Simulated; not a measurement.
Level of theory: DFT PBE, scalar-relativistic, plane waves, PAW. Plane waves to 420 eV, an 8×8×2 mesh through Γ for the 12-atom cell and 0.02 eV Gaussian smearing; no spin polarisation.

Formation energies are uncorrected and count from the elements' standard states at the same level.

Task: Suggest a trial structure for a monoclinic semiconductor that holds Te and 2 more elements, with a gap near 0.9 eV, a formation energy near −0.73 eV/atom and about 27 Å³ per atom, in a cell of 12 atoms. Its symmetry should be C2 (No. 5).

Result: Mg₅ZnTe₆, space group C2 (No. 5). Around Mg on a site of symmetry 1 lie 6 Te at 2.84–3.08 Å, 1 Mg at 3.43 Å and 1 Zn at 3.68 Å; Mg on a site of symmetry 2 has 6 Te at 2.97–3.01 Å and 2 Mg at 3.43 Å; Zn is surrounded by 4 Te at 2.71–2.72 Å and 2 Mg at 3.68 Å; Te on its first site is surrounded by 6 Mg at 2.96–3.05 Å; 3 more sites not described.

```yaml
crystal:
  lattice:
    - [3.62030, -2.16673, 0.00000]
    - [3.62030, 2.16673, 0.00000]
    - [-1.59357, 0.00000, 20.52411]
  atoms:
    - { symbol: Mg, position: [0.08851, 0.04988, 0.33434] }
    - { symbol: Mg, position: [0.95012, 0.91149, 0.66566] }
    - { symbol: Mg, position: [0.03590, 0.96410, 0.00000] }
    - { symbol: Mg, position: [0.07090, 0.00121, 0.16712] }
    - { symbol: Mg, position: [0.99879, 0.92910, 0.83288] }
    - { symbol: Zn, position: [0.74312, 0.25688, 0.50000] }
    - { symbol: Te, position: [0.41858, 0.35611, 0.25061] }
    - { symbol: Te, position: [0.25728, 0.27956, 0.58337] }
    - { symbol: Te, position: [0.35208, 0.27943, 0.91644] }
    - { symbol: Te, position: [0.72044, 0.74272, 0.41663] }
    - { symbol: Te, position: [0.64389, 0.58142, 0.74939] }
    - { symbol: Te, position: [0.72057, 0.64792, 0.08356] }
```

| Item | Value |
| --- | --- |
| Volume per atom | 26.83 Å³ |
| Density | 4.91 g/cm³ |
| Formation energy | −0.731 eV/atom |
| Gap on the 8×8×2 mesh of the 12-atom cell | 0.92 eV |

It was reached by relaxing an invented guess, and it needn't be the stable form of this composition. The answer needn't be unique; the calculation gave this one.

These runs have no spin–orbit coupling, which can matter for Te. Kohn–Sham gaps at this level usually fall short of measured ones. The missing spin–orbit coupling can work the other way here. The reference form of Te is held partly by dispersion forces, which this level lacks. Symmetry constrained the relaxation, so the result can be a saddle point.

Wall times with 12 atoms in the input, where recorded: PBE single point, 8.3 s; PBE cell relaxation, 72 s. They ran on 4 threads of Arm Neoverse V2. Launch command: `dft run input.yaml --threads 4 --pin off --max-ram 8192MiB --backend cpu --events-out ev --progress --plain --runs-dir out`. This isn't a like-for-like benchmark. The hosts were shared, and the program was a development build.
